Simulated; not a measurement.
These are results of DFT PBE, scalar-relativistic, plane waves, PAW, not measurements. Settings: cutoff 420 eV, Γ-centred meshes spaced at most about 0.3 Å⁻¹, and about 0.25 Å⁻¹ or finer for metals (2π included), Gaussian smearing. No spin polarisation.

Each guess is relaxed in cell and atoms at zero pressure, on a coarse mesh first where it starts far from rest and then on a converged one. The steps can't lower the symmetry of the start, but it can rise. Energies are static (0 K, no zero-point motion).

Two unrelaxed guesses for Lu₂NF₃:

Guess 1.

```
Lu N F
1.0
     3.39803    0.00000    0.00000
     0.00000    3.39803    0.00000
     0.00000    0.00000    7.41588
Lu N F
2 1 3
Direct
  0.50000 0.00000 0.73918
  0.00000 0.50000 0.26082
  0.50000 0.50000 0.00000
  0.50000 0.00000 0.38228
  0.00000 0.50000 0.61772
  0.00000 0.00000 0.00000
```

Guess 2.

```
Lu N F
1.0
     2.33880   -5.02828    0.00000
     2.33880    5.02828    0.00000
     0.00000    0.00000    3.67065
Lu N F
2 1 3
Direct
  0.65950 0.34050 0.50000
  0.34050 0.65950 0.50000
  0.00000 0.00000 0.00000
  0.50000 0.50000 0.00000
  0.85690 0.14310 0.50000
  0.14310 0.85690 0.50000
```

Question: Do they relax into the same structure? If not, which is lower?

Answer: No. Guess 1 ends lower, by 1.33 eV/atom. Guess 1: P-4m2 at 14.3 Å³/atom → P-4m2 at 14.1 Å³/atom; Guess 2: Cmmm at 14.4 Å³/atom → Cmmm at 14.8 Å³/atom. Counting F or N atoms around Lu (for each partner element, those within 1.25 times its shortest distance or 1.15 times the sum of covalent radii, where it is the nearest in units of that sum or under 1.3; a plus sign parts groups by distance over the sum of covalent radii), the end of guess 1 has Lu 5 and the end of guess 2 has Lu 5+4. End of guess 1. Conventional cell: a = 3.908 Å, c = 5.546 Å. Lu has 3 F at 2.14–2.24 Å and 2 N at 2.24 Å; N is surrounded by 4 Lu at 2.24 Å; F on a site of symmetry -4m2 has 4 Lu at 2.24 Å; 1 more site not described. End of guess 2. Conventional cell: a = 4.051 Å, b = 13.319 Å, c = 3.288 Å. Around Lu lie 5 F at 2.26–2.35 Å and 4 N at 3.11 Å; N has 2 F at 2.03 Å (long against covalent radii, as for large ions); around F on a site of symmetry mmm lie 2 N at 2.03 Å and 4 Lu at 2.35 Å; 1 more site not described.

Ends held by symmetry can be saddle points.
